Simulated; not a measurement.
A generator proposed this cell of Y2C3.

```cif
data_structure
_symmetry_space_group_name_H-M 'C2/m'
_symmetry_Int_Tables_number 12
_cell_length_a 5.2288
_cell_length_b 5.0870
_cell_length_c 5.3972
_cell_angle_alpha 90.000
_cell_angle_beta 104.245
_cell_angle_gamma 90.000
_cell_volume 139.15
loop_
_atom_site_label
_atom_site_type_symbol
_atom_site_symmetry_multiplicity
_atom_site_Wyckoff_symbol
_atom_site_fract_x
_atom_site_fract_y
_atom_site_fract_z
_atom_site_occupancy
Y1 Y 4 i 0.69130 0.50000 0.79890 1
C1 C 4 i 0.20110 0.50000 0.73850 1
C2 C 2 d 0.00000 0.50000 0.50000 1
```

The calculation used DFT PBE, scalar-relativistic, plane waves, PAW. Cutoff 420 eV; k points 6×6×4 on the computed 5-atom cell (Γ-centred); Gaussian smearing, width 0.10 eV; no spin polarisation.

Energies over the elements count from the elements' standard structures at the same level, with no fitted energy shifts.

Task: How far from equilibrium is it?

Result: The pressure is -2.9 GPa (the mean over three directions, positive in compression), the largest force is 3.02 eV/Å, and the energy is −0.18 eV/atom against the elements. The shortest distance is 1.45 Å.

Task: How much does it gain on relaxing, and where does it end?

Result: Relaxing gains under 0.1 eV/atom (the start's value is from the coarse mesh, so the gain is rough) in 15 ionic steps and ends at −0.26 eV/atom on the finer mesh. The symmetry stays C2/m (No. 12). The volume per atom grows by 1.4 %, from 13.9 to 14.1 Å³. The shortest distance goes from 1.45 Å (C–C) to 1.37 Å (C–C). Conventional cell: a = 5.259 Å, b = 5.195 Å, c = 5.307 Å, β = 103.2°. Y is surrounded by 6 C at 2.43–2.68 Å and 1 C at 2.96 Å; around C on a site of symmetry m lie 1 C at 1.37 Å and 5 Y at 2.48–2.68 Å; around C on a site of symmetry 2/m lie 2 C at 1.37 Å and 2 Y at 2.43 Å.

The last run used a 10×10×8 mesh (in the run's order of axes) for its 5-atom cell and Gaussian smearing of 0.10 eV. The reference form of C is held partly by dispersion forces, which this level lacks. The relaxation can't lower the symmetry of the start. A later test with randomly moved atoms came back to the same energy, though modes that don't fit the test's cell weren't probed.

Wall-clock times with 5 atoms in the input, where recorded: PBE single point (3 runs), 2.8 to 15 s each; PBE cell relaxation (2 runs), 27 s to 1.9 min each. They ran on one thread of Arm Neoverse V2. Launch command: `dft run input.yaml --threads 1 --pin off --max-ram 2560MiB --backend cpu --events-out ev --progress --plain --runs-dir out`. The times give a sense of scale, and aren't a controlled comparison. The hosts were shared, so the times are rough. The program was a development build.
